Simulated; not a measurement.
# BaBiClO2: one candidate structure, part 2 of 3

Where does BaBiClO2 go from the start given, CeInS2O type (P4/nmm, No. 129)?

DFT PBE, scalar-relativistic, plane waves, PAW.

## 3. Rough relaxation on the coarse mesh

Changes to input.yaml since step 2:

```diff
@@ -29 +29,6 @@
   eigenvalues: true
+relax:
+  adjacent_minimum: "off"
+  f_tol: 0.04
+  max_steps: 70
+  cell: { stress_tol: 0.4 }
```

Launch:

```sh
> dft run input.yaml --threads 1 --pin off --max-ram 2560MiB --backend cpu --events-out ev --progress --plain --runs-dir out
```

The log of the run:

```text
Warning: RAYON_NUM_THREADS=1 ignored (pool sized by the plan → 1); use --threads N
Engine: dft, aarch64-unknown-linux-gnu
Pseudopotentials: kind: paw
Pseudopotential: Ba, paw, valence charge 10, recommended cutoff 420 eV (normal), Ba.paw
Pseudopotential: Bi, paw, valence charge 15, recommended cutoff 420 eV (normal), Bi.paw
Pseudopotential: Cl, paw, valence charge 7, recommended cutoff 420 eV (normal), Cl.paw
Pseudopotential: O, paw, valence charge 6, recommended cutoff 420 eV (normal), O.paw
Functional definition: PBE
  parameter kappa = 0.804
  parameter beta = 0.06672455060314922
  exchange = pbe_x(kappa = kappa, mu = beta*pi^2/3)
  correlation = pbe_c(beta = beta)
Crystal: 10 atoms, lattice volume = 228.857 Å³
Basis set: ecut = 420 eV, 4421 PW (Γ), exchange–correlation on 60×60×180 points (8 copies of the dense FFT grid, shifted against one another)
Bands: 54, of which v1, the nominal top of the filled ones, is band 44 counted from 1 (43 counted from 0)
Symmetry: 16 space group operations
Space group: P4/nmm (ITA 129), of the structure as read, at distance tolerance 6.1e-5 Å
k-points: 12 of 32
Non-local potential: Ba, projectors of the file, l = 0: 3, l = 1: 2, l = 2: 2, l = 3: 2
Non-local potential: Bi, projectors of the file, l = 0: 2, l = 1: 2, l = 2: 2, l = 3: 2
Non-local potential: Cl, projectors of the file, l = 0: 2, l = 1: 2, l = 2: 2
Non-local potential: O, projectors of the file, l = 0: 2, l = 1: 2, l = 2: 1
PAW form: soft (Blöchl's): semilocal exchange-correlation on the pseudo side does not see the compensation charge
PAW one-centre angular grid: Ba, 194 points (default); XC on 64 Gauss nodes
PAW one-centre angular grid: Bi, 590 points (default); XC on 64 Gauss nodes
PAW one-centre angular grid: Cl, 110 points (default); XC on 64 Gauss nodes
PAW one-centre angular grid: O, 110 points (default); XC on 64 Gauss nodes
Initial density: superposition of atomic densities (neutral atoms: chi_scale 0, normalization atom), corrected by the library's trained network
Initial wavefunctions: pseudopotential atomic-orbital guess
Functional: x = pbe(κ = 0.804, μ = 0.2195149727645171), c = pbe(β = 0.06672455060314922)
SCF iter   1: F=—  HF=-41114.706331 eV  |F-HF|=—  |Δ(HF+E_count)|=         —  Δρ=1.05e-2  dr2=6.04e-1  ethr=1.77e-3  ⟨swp⟩=9.8  Hψ=3404  notcnv=0
preconditioner: auto → LDOS  [insulator: Δε(μ)=0.261 eV  Ē_g=14.265 eV  σ=0.100 eV  W_gap=0.93  n_scr=48 (ndim 8)  ℏωp=22.5 eV  f_vac=0.068  D(μ)=0.62/eV (n_scr^D=2)  ε∞_Penn≈3.5  β→1.0]
SCF iter   2: F=—  HF=-41114.712266 eV  |F-HF|=—  |Δ(HF+E_count)|=   5.93e-3  Δρ=1.30e-2  dr2=5.73e-1  ethr=6.87e-4  ⟨swp⟩=2.4  Hψ=991  notcnv=0  defer=37
preconditioner: auto → Resta (q_TF=auto, 2.327 Å⁻¹)  ε∞=3.5  [insulator: Δε(μ)=0.476 eV  Ē_g=14.265 eV  σ=0.100 eV  W_gap=1.00  n_scr=48 (ndim 8)  ℏωp=22.5 eV  f_vac=0.067  D(μ)=0.01/eV (n_scr^D=0)  ε∞_Penn≈3.5  β→0.5]
SCF iter   3: F=—  HF=-41114.658409 eV  |F-HF|=—  |Δ(HF+E_count)|=   5.39e-2  Δρ=3.19e-3  dr2=4.12e-2  ethr=6.52e-4  ⟨swp⟩=2.0  Hψ=789  notcnv=0  defer=37
SCF iter   4: F=—  HF=-41114.655522 eV  |F-HF|=—  |Δ(HF+E_count)|=   2.89e-3  Δρ=1.38e-3  dr2=6.30e-3  ethr=4.68e-5  ⟨swp⟩=1.7  Hψ=749  notcnv=0  defer=24
SCF iter   5: F=—  HF=-41114.655210 eV  |F-HF|=—  |Δ(HF+E_count)|=   3.12e-4  Δρ=3.75e-4  dr2=3.99e-4  ethr=7.16e-6  ⟨swp⟩=1.3  Hψ=659  notcnv=0  defer=24
SCF iter   6: F=—  HF=-41114.655239 eV  |F-HF|=—  |Δ(HF+E_count)|=   2.86e-5  Δρ=1.10e-4  dr2=4.92e-5  ethr=4.53e-7  ⟨swp⟩=2.3  Hψ=904  notcnv=0  defer=24
SCF iter   7: F=—  HF=-41114.655387 eV  |F-HF|=—  |Δ(HF+E_count)|=   1.48e-4  Δρ=3.61e-5  dr2=8.74e-6  ethr=5.59e-8  ⟨swp⟩=2.0  Hψ=789  notcnv=0  defer=24
SCF iter   8: F=—  HF=-41114.655388 eV  |F-HF|=—  |Δ(HF+E_count)|=   1.82e-7  Δρ=1.38e-5  dr2=7.62e-7  ethr=9.93e-9  ⟨swp⟩=1.2  Hψ=613  notcnv=0  defer=24
SCF iter   9: F=-41114.655388 eV  HF=-41114.655388 eV  |F-HF|=3.88e-9  |Δ(HF+E_count)|=   1.50e-7  Δρ=2.83e-6  dr2=3.19e-8  ethr=1.14e-10  ⟨swp⟩=10.0  Hψ=3448  notcnv=0
SCF 1 converged in 9 iterations: F = -41114.655388 eV  dr2 = 3.19e-8
relax step   1: F+E_penalty+E_count = -41114.65538766 eV  Δ(F+E_penalty+E_count) = +0.000e0 eV  max|allowed force component| = 1.227e1 eV/Å  Δτ_max = 0.0000 Å  P = +12.154 GPa  Ω = 228.857 Å³  (9 SCF iters, dr2 threshold 1.00e-7 eV, accepted)
Crystal: 10 atoms, lattice volume = 233.042 Å³
Basis set: ecut = 420 eV, 4489 PW (Γ), exchange–correlation on 60×60×180 points (8 copies of the dense FFT grid, shifted against one another)
Initial density: handed on by an earlier stage of this run
Initial wavefunctions: those handed on with the density
iter 1 solved again at ethr=1.37e-3 eV; its pass at ethr=3.10e-3 eV (dr2=1.20e0 eV) is discarded
SCF iter   1: F=—  HF=-41119.464506 eV  |F-HF|=—  |Δ(HF+E_count)|=         —  Δρ=1.15e-2  dr2=1.21e0  ethr=1.37e-3  ⟨swp⟩=1.2  Hψ=3675  notcnv=0
preconditioner: auto → Resta (q_TF=auto, 2.320 Å⁻¹)  ε∞=4.5  [insulator: Δε(μ)=0.450 eV  Ē_g=10.359 eV  σ=0.100 eV  W_gap=1.00  n_scr=48 (ndim 8)  ℏωp=19.5 eV  f_vac=0.038  D(μ)=0.02/eV (n_scr^D=0)  ε∞_Penn≈4.5]
SCF iter   2: F=—  HF=-41119.328605 eV  |F-HF|=—  |Δ(HF+E_count)|=   1.36e-1  Δρ=1.40e-2  dr2=7.21e-1  ethr=1.37e-3  ⟨swp⟩=3.7  Hψ=1024  notcnv=0
SCF iter   3: F=—  HF=-41119.302461 eV  |F-HF|=—  |Δ(HF+E_count)|=   2.61e-2  Δρ=1.31e-2  dr2=8.42e-1  ethr=8.19e-4  ⟨swp⟩=2.0  Hψ=903  notcnv=0  defer=55
SCF iter   4: F=—  HF=-41119.229358 eV  |F-HF|=—  |Δ(HF+E_count)|=   7.31e-2  Δρ=1.69e-3  dr2=1.36e-2  ethr=8.19e-4  ⟨swp⟩=2.0  Hψ=693  notcnv=0  defer=55
SCF iter   5: F=—  HF=-41119.230760 eV  |F-HF|=—  |Δ(HF+E_count)|=   1.40e-3  Δρ=2.85e-3  dr2=2.50e-2  ethr=1.55e-5  ⟨swp⟩=2.2  Hψ=1131  notcnv=0  defer=54
SCF iter   6: F=—  HF=-41119.227414 eV  |F-HF|=—  |Δ(HF+E_count)|=   3.35e-3  Δρ=4.88e-4  dr2=2.26e-3  ethr=1.55e-5  ⟨swp⟩=2.0  Hψ=950  notcnv=0  defer=54
SCF iter   7: F=—  HF=-41119.227270 eV  |F-HF|=—  |Δ(HF+E_count)|=   1.44e-4  Δρ=2.64e-4  dr2=3.70e-4  ethr=2.57e-6  ⟨swp⟩=1.6  Hψ=604  notcnv=0  defer=54
SCF iter   8: F=—  HF=-41119.227317 eV  |F-HF|=—  |Δ(HF+E_count)|=   4.67e-5  Δρ=3.76e-5  dr2=8.30e-6  ethr=4.20e-7  ⟨swp⟩=1.9  Hψ=677  notcnv=0  defer=54
SCF iter   9: F=—  HF=-41119.227319 eV  |F-HF|=—  |Δ(HF+E_count)|=   2.69e-6  Δρ=9.85e-6  dr2=1.10e-6  ethr=9.43e-9  ⟨swp⟩=2.0  Hψ=911  notcnv=0  defer=54
SCF iter  10: F=-41119.227319 eV  HF=-41119.227319 eV  |F-HF|=1.29e-8  |Δ(HF+E_count)|=   2.31e-7  Δρ=2.49e-6  dr2=3.48e-8  ethr=1.14e-9  ⟨swp⟩=11.7  Hψ=3313  notcnv=0
SCF 2 converged in 10 iterations: F = -41119.227319 eV  dr2 = 3.48e-8
relax step   2: F+E_penalty+E_count = -41119.22731947 eV  Δ(F+E_penalty+E_count) = -4.572e0 eV  max|allowed force component| = 8.180e0 eV/Å  Δτ_max = 0.1977 Å  P = +4.623 GPa  Ω = 233.042 Å³  energy of the carried Pulay correction = -5.817e-3 eV  (10 SCF iters, dr2 threshold 1.00e-6 eV, accepted)
Crystal: 10 atoms, lattice volume = 232.605 Å³
iter 1 solved again at ethr=7.40e-4 eV; its pass at ethr=3.10e-3 eV (dr2=6.51e-1 eV) is discarded
SCF iter   1: F=—  HF=-41122.486742 eV  |F-HF|=—  |Δ(HF+E_count)|=         —  Δρ=1.04e-2  dr2=6.60e-1  ethr=7.40e-4  ⟨swp⟩=1.0  Hψ=3215  notcnv=0
preconditioner: auto → Resta (q_TF=auto, 2.320 Å⁻¹)  ε∞=4.5  [insulator: Δε(μ)=0.759 eV  Ē_g=10.458 eV  σ=0.100 eV  W_gap=1.00  n_scr=48 (ndim 8)  ℏωp=19.5 eV  f_vac=0.012  D(μ)=0.00/eV (n_scr^D=0)  ε∞_Penn≈4.5]
SCF iter   2: F=—  HF=-41122.386159 eV  |F-HF|=—  |Δ(HF+E_count)|=   1.01e-1  Δρ=8.32e-3  dr2=2.27e-1  ethr=7.40e-4  ⟨swp⟩=3.4  Hψ=1106  notcnv=0  defer=2
SCF iter   3: F=—  HF=-41122.394362 eV  |F-HF|=—  |Δ(HF+E_count)|=   8.20e-3  Δρ=1.13e-2  dr2=4.94e-1  ethr=2.58e-4  ⟨swp⟩=2.0  Hψ=1170  notcnv=0  defer=48
SCF iter   4: F=—  HF=-41122.346150 eV  |F-HF|=—  |Δ(HF+E_count)|=   4.82e-2  Δρ=1.29e-3  dr2=5.38e-3  ethr=2.58e-4  ⟨swp⟩=2.0  Hψ=777  notcnv=0  defer=52
SCF iter   5: F=—  HF=-41122.346138 eV  |F-HF|=—  |Δ(HF+E_count)|=   1.21e-5  Δρ=1.37e-3  dr2=4.52e-3  ethr=6.12e-6  ⟨swp⟩=2.0  Hψ=1037  notcnv=0  defer=55
SCF iter   6: F=—  HF=-41122.345460 eV  |F-HF|=—  |Δ(HF+E_count)|=   6.78e-4  Δρ=1.97e-4  dr2=1.29e-4  ethr=5.13e-6  ⟨swp⟩=2.0  Hψ=736  notcnv=0  defer=55
SCF iter   7: F=—  HF=-41122.345563 eV  |F-HF|=—  |Δ(HF+E_count)|=   1.04e-4  Δρ=7.84e-5  dr2=1.64e-5  ethr=1.47e-7  ⟨swp⟩=2.0  Hψ=897  notcnv=0  defer=55
SCF iter   8: F=—  HF=-41122.345574 eV  |F-HF|=—  |Δ(HF+E_count)|=   1.02e-5  Δρ=2.10e-5  dr2=1.37e-6  ethr=1.86e-8  ⟨swp⟩=2.0  Hψ=897  notcnv=0  defer=55
SCF iter   9: F=-41122.345575 eV  HF=-41122.345575 eV  |F-HF|=3.70e-8  |Δ(HF+E_count)|=   8.84e-7  Δρ=3.52e-6  dr2=5.51e-8  ethr=1.14e-9  ⟨swp⟩=11.5  Hψ=3251  notcnv=0
SCF 3 converged in 9 iterations: F = -41122.345575 eV  dr2 = 5.51e-8
relax step   3: F+E_penalty+E_count = -41122.34557456 eV  Δ(F+E_penalty+E_count) = -3.118e0 eV  max|allowed force component| = 5.172e0 eV/Å  Δτ_max = 0.1949 Å  P = +0.580 GPa  Ω = 232.605 Å³  energy of the carried Pulay correction = -5.215e-3 eV  (9 SCF iters, dr2 threshold 1.00e-6 eV, accepted)
[... from here on, the SCF cycles and remarks between the steps are left out ...]
relax step   4: F+E_penalty+E_count = -41124.33773045 eV  Δ(F+E_penalty+E_count) = -1.992e0 eV  max|allowed force component| = 2.861e0 eV/Å  Δτ_max = 0.1948 Å  P = -0.361 GPa  Ω = 228.718 Å³  energy of the carried Pulay correction = +1.952e-4 eV  (6 SCF iters, dr2 threshold 1.00e-6 eV, accepted)
relax step   5: F+E_penalty+E_count = -41125.37052428 eV  Δ(F+E_penalty+E_count) = -1.033e0 eV  max|allowed force component| = 1.473e0 eV/Å  Δτ_max = 0.1947 Å  P = -0.089 GPa  Ω = 220.197 Å³  energy of the carried Pulay correction = +1.238e-2 eV  (11 SCF iters, dr2 threshold 1.00e-6 eV, accepted)
relax step   6: F+E_penalty+E_count = -41125.99459979 eV  Δ(F+E_penalty+E_count) = -6.241e-1 eV  max|allowed force component| = 8.665e-1 eV/Å  Δτ_max = 0.1947 Å  P = +0.397 GPa  Ω = 208.946 Å³  energy of the carried Pulay correction = +2.921e-2 eV  (11 SCF iters, dr2 threshold 1.00e-6 eV, accepted)
relax step   7: F+E_penalty+E_count = -41125.84886583 eV  Δ(F+E_penalty+E_count) = +1.457e-1 eV  max|allowed force component| = 1.229e0 eV/Å  Δτ_max = 0.1947 Å  P = +3.333 GPa  Ω = 199.876 Å³  energy of the carried Pulay correction = +4.341e-2 eV  (11 SCF iters, dr2 threshold 1.00e-6 eV, rejected (line search))
relax step   8: F+E_penalty+E_count = -41126.18440885 eV  Δ(F+E_penalty+E_count) = -1.898e-1 eV  max|allowed force component| = 2.897e-1 eV/Å  Δτ_max = 0.0944 Å  P = +0.513 GPa  Ω = 204.475 Å³  energy of the carried Pulay correction = +3.613e-2 eV  (12 SCF iters, accepted)
relax step   9: F+E_penalty+E_count = -41126.19335798 eV  Δ(F+E_penalty+E_count) = -8.949e-3 eV  max|allowed force component| = 1.847e-1 eV/Å  Δτ_max = 0.0363 Å  P = +0.329 GPa  Ω = 205.847 Å³  energy of the carried Pulay correction = +3.399e-2 eV  (6 SCF iters, dr2 threshold 1.00e-6 eV, accepted)
relax step  10: F+E_penalty+E_count = -41126.19852116 eV  Δ(F+E_penalty+E_count) = -5.163e-3 eV  max|allowed force component| = 1.348e-1 eV/Å  Δτ_max = 0.0348 Å  P = +0.187 GPa  Ω = 206.087 Å³  energy of the carried Pulay correction = +3.362e-2 eV  (9 SCF iters, dr2 threshold 1.00e-6 eV, accepted)
relax step  11: F+E_penalty+E_count = -41126.19942225 eV  Δ(F+E_penalty+E_count) = -9.011e-4 eV  max|allowed force component| = 1.612e-2 eV/Å  Δτ_max = 0.0076 Å  P = -0.000 GPa  Ω = 206.290 Å³  energy of the carried Pulay correction = +3.331e-2 eV  (6 SCF iters, dr2 threshold 1.00e-6 eV, accepted)
Basis set: ecut = 420 eV, 4077 PW (Γ), exchange–correlation on 54×54×180 points (8 copies of the dense FFT grid, shifted against one another)
Initial wavefunctions: pseudopotential atomic-orbital guess (no wavefunctions were taken with the density)
iter 1 solved again at ethr=3.82e-7 eV; its pass at ethr=3.10e-3 eV (dr2=3.36e-4 eV) is discarded
SCF iter   1: F=—  HF=-41126.182599 eV  |F-HF|=—  |Δ(HF+E_count)|=         —  Δρ=3.79e-4  dr2=4.21e-5  ethr=3.82e-7  ⟨swp⟩=3.1  Hψ=4944  notcnv=0
preconditioner: auto → Resta (q_TF=auto, 2.367 Å⁻¹)  ε∞=4.6  [insulator: Δε(μ)=0.351 eV  Ē_g=10.938 eV  σ=0.100 eV  W_gap=0.50  n_scr=50 (ndim 8)  ℏωp=20.7 eV  f_vac=0.002  D(μ)=2.85/eV (n_scr^D=6)  ε∞_Penn≈4.6]
SCF iter   2: F=—  HF=-41126.182744 eV  |F-HF|=—  |Δ(HF+E_count)|=   1.45e-4  Δρ=1.84e-4  dr2=8.34e-6  ethr=4.78e-8  ⟨swp⟩=2.0  Hψ=1018  notcnv=0
SCF iter   3: F=—  HF=-41126.182743 eV  |F-HF|=—  |Δ(HF+E_count)|=   6.08e-7  Δρ=2.86e-5  dr2=2.27e-7  ethr=9.48e-9  ⟨swp⟩=2.0  Hψ=1018  notcnv=0
SCF iter   4: F=—  HF=-41126.182928 eV  |F-HF|=—  |Δ(HF+E_count)|=   1.85e-4  Δρ=1.86e-6  dr2=5.06e-9  ethr=7.27e-12  ⟨swp⟩=6.5  Hψ=3764  notcnv=0
iter 5 did not close the SCF: its close was put off for the readings that it lacked (scf_convergence_deferred on its scf_iter line)
SCF iter   5: F=-41126.182928 eV  HF=-41126.182928 eV  |F-HF|=6.55e-11  |Δ(HF+E_count)|=   2.81e-9  Δρ=4.48e-7  dr2=4.51e-10  ethr=5.75e-12  ⟨swp⟩=2.0  Hψ=850  notcnv=0
SCF iter   6: F=-41126.182928 eV  HF=-41126.182928 eV  |F-HF|=2.91e-11  |Δ(HF+E_count)|=  5.82e-11  Δρ=8.50e-8  dr2=2.12e-11  ethr=1.00e-12  ⟨swp⟩=2.5  Hψ=1923  notcnv=0
SCF 12 converged in 6 iterations: F = -41126.182928 eV  dr2 = 2.12e-11
relax step  12: F+E_penalty+E_count = -41126.18292808 eV  Δ(F+E_penalty+E_count) = +1.649e-2 eV  max|allowed force component| = 1.618e-2 eV/Å  Δτ_max = 0.0000 Å  P = -0.156 GPa  Ω = 206.290 Å³  stress off target by 1.78e-1 GPa  SCF on the basis re-selected at this cell (its energy is not comparable with the rows above)  (6 SCF iters)
basis re-selected at this cell: Δ(F+E_penalty+E_count) = +1.649e-2 eV, ΔP = -0.155 GPa vs the last step (what re-selecting the basis moved, of the pressure what is left beyond the Pulay correction that the steps carried, after the strain that the cell walked since its last selection, with what the two solves' SCF thresholds leave and, on support functions, any second-order correction that the steps lacked; it is no measure of the basis error at this ecutwfc). The dense FFT grid was sized anew with the basis: this SCF ran on 27×27×90 points, the steps before it on 30×30×90, so part of this shift can come from that change (see relax.cell in the input reference). This SCF's stress stands 1.78e-1 GPa from its target on what of the cell is left free (relax.cell.stress_tol is 4.00e-1 GPa) and its largest allowed force component is 1.62e-2 eV/Å (relax.f_tol is 4.00e-2 eV/Å): within both
SCF converged after 6 iterations
Free energy (F): -41126.182928 eV
Harris-Foulkes:  -41126.182928 eV  (|F-HF|=2.91e-11)
Internal energy: -41126.168656 eV  (E = F + TS)
E sigma→0 (E₀):  -41126.175792 eV
Entropy (-TS):   -0.014272 eV (-1.427 meV/atom)
Fermi energy:    9.383653 eV
--- Per-component energies (eV) ---
  E_band       = -279.918755
  E_kinetic    = 1955.673769
  E_local      = -5781.930114  (includes V_loc(G=0)·N_el)
  E_nonlocal   = 1489.147626
  E_hartree    = 2009.109901
  E_xc         = -1151.275954
  E_vxc        = -1183.894790  (∫ρ·V_xc dr)
  E_paw        = -33725.404062  (= ΣΔE_a)
  E_vpaw       = -777.143582  (= ΣTr[D̂ρ^β])
  E_aug_tail   = 0.008616  (compensation charges beyond the density's cutoff)
  E_ewald      = -5921.498438
  E_smearing   = -0.014272  (= −TS)
  E_closure    = 0.000000  (closes the sum)
  Σ components = -41126.182928   (vs F -41126.182928, Δ=0.00e0)
--- Forces (eV/Å), atoms counted from 1 ---
  atom   1  Ba     0.00000000     0.00000000    -0.00773628
  atom   2  Ba     0.00000000     0.00000000     0.00773628
  atom   3  Bi    -0.00000000     0.00000000     0.01617876
  atom   4  Bi    -0.00000000     0.00000000    -0.01617876
  atom   5  Cl     0.00000000     0.00000000    -0.00000000
  atom   6  Cl     0.00000000     0.00000000     0.00000000
  atom   7  O     -0.00000000     0.00000000     0.00625837
  atom   8  O     -0.00000000     0.00000000    -0.00625837
  atom   9  O      0.00000000     0.00000000    -0.00784238
  atom  10  O      0.00000000     0.00000000     0.00784238
  max |Σ_I F_I| component: 3.64e-27 eV/Å
--- Stress (GPa, compression-positive) ---
       -0.177946       0.000000       0.000000
        0.000000      -0.177946       0.000000
        0.000000       0.000000      -0.111445
  P = ⅓ Tr σ = -0.1558 GPa (-1.558 kbar)
--- Band table (eV; the first three rows and the last of 12) ---
  k-point 0: bands = ["-17.8643", "-17.8568", "-14.6925", "-14.6856", "-14.6847", "-14.6652", "-14.6142", "-14.6063", "-14.5424", "-14.5424", "-14.5218", "-14.5218", "-8.9826", "-8.9087", "-8.1469", "-7.9531", "-7.1721", "-4.3049", "-3.1202", "-2.8234", "-2.8234", "-2.8025", "-2.8025", "-2.5742", "-1.5448", "-1.2332", "4.1047", "4.6446", "4.6446", "4.8191", "5.2312", "5.2312", "5.5815", "5.5815", "5.8344", "6.4592", "6.6081", "6.6081", "6.6292", "6.6292", "6.7565", "6.9556", "9.0325", "9.0325", "11.2264", "11.3660", "11.9558", "12.1559", "12.2574", "12.2574", "12.7007", "12.7007", "13.2146", "13.6076"]
  k-point 1: bands = ["-17.8643", "-17.8568", "-14.6924", "-14.6856", "-14.6847", "-14.6652", "-14.6142", "-14.6063", "-14.5424", "-14.5424", "-14.5218", "-14.5218", "-8.9800", "-8.9114", "-8.1464", "-7.9549", "-7.1700", "-4.3049", "-3.1310", "-2.8233", "-2.8233", "-2.8026", "-2.8026", "-2.5608", "-1.5486", "-1.2324", "4.0980", "4.6499", "4.6499", "4.9154", "5.2099", "5.2099", "5.6009", "5.6009", "5.6354", "6.4592", "6.5932", "6.5932", "6.6411", "6.6411", "6.6947", "7.1711", "9.0325", "9.0325", "11.2347", "11.4809", "11.7724", "11.9339", "12.2579", "12.2579", "12.7086", "12.7086", "13.3425", "13.7522"]
  k-point 2: bands = ["-17.8208", "-17.8155", "-14.6839", "-14.6753", "-14.6674", "-14.6561", "-14.6211", "-14.6157", "-14.5451", "-14.5384", "-14.5306", "-14.5239", "-8.8889", "-8.8609", "-8.1977", "-8.0332", "-6.8516", "-4.8807", "-3.1896", "-3.0032", "-2.8143", "-2.7522", "-2.7371", "-2.6441", "-1.6704", "-1.4621", "4.4030", "4.7423", "5.0827", "5.1285", "5.2834", "5.5370", "5.5815", "5.7732", "5.9957", "6.1888", "6.3842", "6.3876", "6.4426", "6.5593", "6.8172", "7.1883", "8.0301", "8.0385", "9.9533", "10.3274", "11.6707", "11.8772", "11.8778", "12.2594", "12.5236", "12.5738", "14.0837", "14.1891"]
  k-point 11: bands = ["-17.7038", "-17.7038", "-14.6704", "-14.6704", "-14.6402", "-14.6402", "-14.6257", "-14.6257", "-14.5574", "-14.5574", "-14.5282", "-14.5282", "-8.6430", "-8.6430", "-7.9953", "-7.9953", "-5.8014", "-5.8014", "-3.5594", "-3.5594", "-3.2541", "-3.2541", "-2.9613", "-2.9613", "-1.1023", "-1.1023", "3.5148", "3.5148", "3.5816", "3.5816", "4.2818", "4.2818", "5.2717", "5.2717", "5.6587", "5.6587", "6.5457", "6.5457", "6.6166", "6.6166", "6.8827", "6.8827", "9.7906", "9.7906", "11.0676", "11.0676", "11.7073", "11.7073", "12.5298", "12.5298", "14.0256", "14.0256", "14.0860", "14.0860"]
--- Relaxed structure (11 steps of the walk, 10 accepted, 1 SCFs on fresh bases) ---
  F+E_penalty+E_count = -41126.18292808 eV   max|allowed force component| = 1.618e-2 eV/Å   (the final SCF, on the basis selected at the relaxed cell)
  cell:  # Å, volume = 206.2896 Å³
    - [3.9212395741959947, -1.3086636448916241e-33, 0.0]
    - [-1.8321291028482742e-33, 3.9212395741959942, 0.0]
    - [0.0, 0.0, 13.416233749673875]
  atoms:
    - { symbol: Ba, position: [0.5, 6.202263303517598e-36, 0.1798343956128392] }
    - { symbol: Ba, position: [2.696867394301074e-34, 0.49999999999999994, 0.8201656043871606] }
    - { symbol: Bi, position: [0.5, 1.9234652406394557e-35, 0.6072056074074279] }
    - { symbol: Bi, position: [-1.1425966140543563e-36, 0.49999999999999994, 0.3927943925925717] }
    - { symbol: Cl, position: [-2.748227677744704e-34, -4.085914179020473e-35, -1.5058502097589873e-19] }
    - { symbol: Cl, position: [0.5, 0.49999999999999994, -1.5058502097589869e-19] }
    - { symbol: O, position: [0.5, 5.4556160111652826e-36, 0.39268529083276527] }
    - { symbol: O, position: [7.590914138915292e-36, 0.49999999999999994, 0.6073147091672346] }
    - { symbol: O, position: [0.5, 8.329076802945455e-36, 0.7628889405053995] }
    - { symbol: O, position: [-1.2636439781175004e-35, 0.49999999999999994, 0.23711105949460076] }
```

It took 2.5 min on 1 thread of Arm Neoverse V2, shared host; peak memory 0.53 GiB.

Relaxation path:

| step | energy from step 1 (eV/cell) | largest force component (eV/Å) | pressure (GPa) | volume (Å³) |
| --- | --- | --- | --- | --- |
| 1 | 0.0000 | 12.2714 | 12.15 | 228.86 |
| 2 | -4.5719 | 8.1803 | 4.62 | 233.04 |
| 3 | -7.6902 | 5.1715 | 0.58 | 232.60 |
| 4 | -9.6823 | 2.8610 | -0.36 | 228.72 |
| 5 | -10.7151 | 1.4725 | -0.09 | 220.20 |
| 6 | -11.3392 | 0.8665 | 0.40 | 208.95 |
| 7 | -11.1935 | 1.2286 | 3.33 | 199.88 |
| 8 | -11.5290 | 0.2897 | 0.51 | 204.47 |
| 9 | -11.5380 | 0.1847 | 0.33 | 205.85 |
| 10 | -11.5431 | 0.1348 | 0.19 | 206.09 |
| 11 | -11.5440 | 0.0161 | 0.00 | 206.29 |
| 12 | -11.5275 | 0.0162 | -0.16 | 206.29 |

Step 1 is the start. Step 12 repeats the geometry before it on a plane-wave basis chosen anew for that cell, so its energy need not be comparable with the rows above. Step 7 was tried and not accepted.

|  | before | after | change |
| --- | --- | --- | --- |
| a (Å) | 4.156 | 3.921 | -5.7 % |
| b (Å) | 4.156 | 3.921 | -5.7 % |
| c (Å) | 13.248 | 13.416 | +1.3 % |
| volume (Å³/atom) | 22.89 | 20.63 | -9.9 % |
| shortest distance (Å) | 2.454 | 2.089 | -14.9 % |
| space group (0.01 Å) | P4/nmm | P4/nmm | same |

The run keeps the 16 symmetry operations of the start, so it could not have lowered the symmetry.

[end of part 2 of 3]
